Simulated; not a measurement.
Input and command of a plane-wave DFT calculation:

```yaml
crystal:
  lattice:
    - [4.0270303186, 0.0, 0.0]
    - [-2.0135151593, 3.4875105578, 0.0]
    - [0.0, 0.0, 54.1456179252]
  atoms:
    - { symbol: In, position: [0.0, 0.0, 0.4455986477] }
    - { symbol: In, position: [0.0, 0.0, 0.3939746213] }
    - { symbol: Se, position: [0.3333333333, 0.6666666667, 0.4695266198] }
    - { symbol: Se, position: [0.3333333333, 0.6666666667, 0.3700466492] }
    - { symbol: In, position: [0.0, 0.0, 0.6060253787] }
    - { symbol: In, position: [0.0, 0.0, 0.5544013523] }
    - { symbol: Se, position: [0.6666666667, 0.3333333333, 0.6299533508] }
    - { symbol: Se, position: [0.6666666667, 0.3333333333, 0.5304733802] }
  periodic: [true, true, false]
basis:
  ecutwfc: 420
kpoints:
  mp_grid: { grid: [12, 12, 1] }
  band_path:
    path:
      - [0, 0, 0]
      - [0.5, 0, 0]
      - [0.3333333333333, 0.3333333333333, 0]
      - [0, 0, 0]
    npoints: 8
hamiltonian:
  xc: pbe
  dispersion: d3bj
scf:
  occupations: { method: gaussian, width: 0.02 }
output:
  forces: true
  stress: true
  eigenvalues: true
  write_density: true
  write_potential: true
  elf: true
  volumetric_format: npy
relax:
  adjacent_minimum: "off"
  f_tol: 0.01
  max_steps: 50
  constraints: [{ sites: [0, 4], fix: xy }]
```

```bash
dft run input.yaml --threads 2 --pin off --max-ram 5120MiB --backend cpu --events-out ev --progress --plain --runs-dir out
```

Processor: Intel(R) Xeon(R) Platinum 8488C (Sapphire Rapids), 2 threads, on a host shared with other jobs.

How long does it run, and how much memory does it take?

About 3.3 min on 2 threads of Intel(R) Xeon(R) Platinum 8488C (Sapphire Rapids), on a shared host, peak memory 1.7 GiB. It solves 70 bands at 19 k points (the mesh reduced by symmetry) with about 14905 plane waves, in 35 SCF iterations over 4 ionic steps.
